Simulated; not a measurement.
# BaPtSb-type PaIrSi

The computed numbers are results of PBEsol, scalar-relativistic (collinear spin) in a plane-wave PAW code at 420 eV, 8×8×10 k-mesh, Gaussian smearing of 0.05 eV. The datasets are the program's generated set soft_2.

```yaml
crystal:
  lattice:
    - [4.27170, 0.00000, 0.00000]
    - [-2.13585, 3.69940, 0.00000]
    - [0.00000, 0.00000, 3.44514]
  atoms:
    - { symbol: Pa, position: [0.00000, 0.00000, 0.00000] }
    - { symbol: Ir, position: [0.66667, 0.33333, 0.50000] }
    - { symbol: Si, position: [0.33333, 0.66667, 0.50000] }
```

The cell came from substitution into a structure type; whether the compound takes it is for experiment to say.

Magnetic state: non-magnetic, site spin moments none.

The cell above was scaled in volume, and shape and atoms were relaxed at each volume within its symmetry. Energies are counted from the cell above.

The cell is relaxed to zero pressure at this level.

```csv
V (Å³/atom),ΔE (meV/atom),P from the stress (GPa)
17.422,16.78,7.62
17.785,4.11,3.65
18.148,0.00,0.06
18.511,3.59,-3.17
18.873,14.15,-6.02
```

Task: Do the energies and the pressures agree? Compare −ΔE/ΔV between neighbouring points (1 meV/Å³ = 0.1602 GPa) with the mean of their pressures.

Result: 
| interval (Å³/atom) | −ΔE/ΔV (GPa) | mean P (GPa) |
| --- | --- | --- |
| 17.42 to 17.78 | 5.6 | 5.6 |
| 17.78 to 18.15 | 1.8 | 1.9 |
| 18.15 to 18.51 | -1.6 | -1.6 |
| 18.51 to 18.87 | -4.7 | -4.6 |
They differ by 0.07 GPa at most.

Task: What do the two routes give for V0, B0 and B0′?

Result: A third-order Birch–Murnaghan fit of the energies: V0 = 18.15 Å³/atom, B0 = 170 GPa, B0′ = 4.1. A polynomial of P in ln V, with B = −dP/d ln V at P = 0: V0 = 18.15 Å³/atom, B0 = 170 GPa, B0′ = 4.5.

B0·V0 = 169.9 GPa × 18.15 Å³ = 19.25 eV/atom sets the scale: near the minimum ΔE ≈ ½ B0 V0 x², with x = V/V0 − 1, and a pressure of 1.7 GPa squeezes the volume by about 1 %. At the ends of the curve: x = −4.0 % predicts 15.6 meV/atom and the run gives 16.8; x = +4.0 % predicts 15.1 meV/atom and the run gives 14.2. Compression costs more and expansion less than the parabola says, since the crystal stiffens as it shrinks; B0′ measures that.

These numbers lack spin–orbit coupling. The run wasn't fully tested for a lower electronic state. The starting moments died out; a magnetic state reached from other starts isn't excluded. The run is a metal.

Time and hardware: 5 of the runs behind this (inputs of 3 atoms) took 16 to 23 s of wall time each (median 18 s), on 4 threads of Arm Neoverse V2. Launch command: `dft run input.yaml --threads 4 --pin off --max-ram 4096MiB --backend cpu --events-out ev --progress --plain --runs-dir out`. The hosts were shared, so the times are rough. The program was a development build.
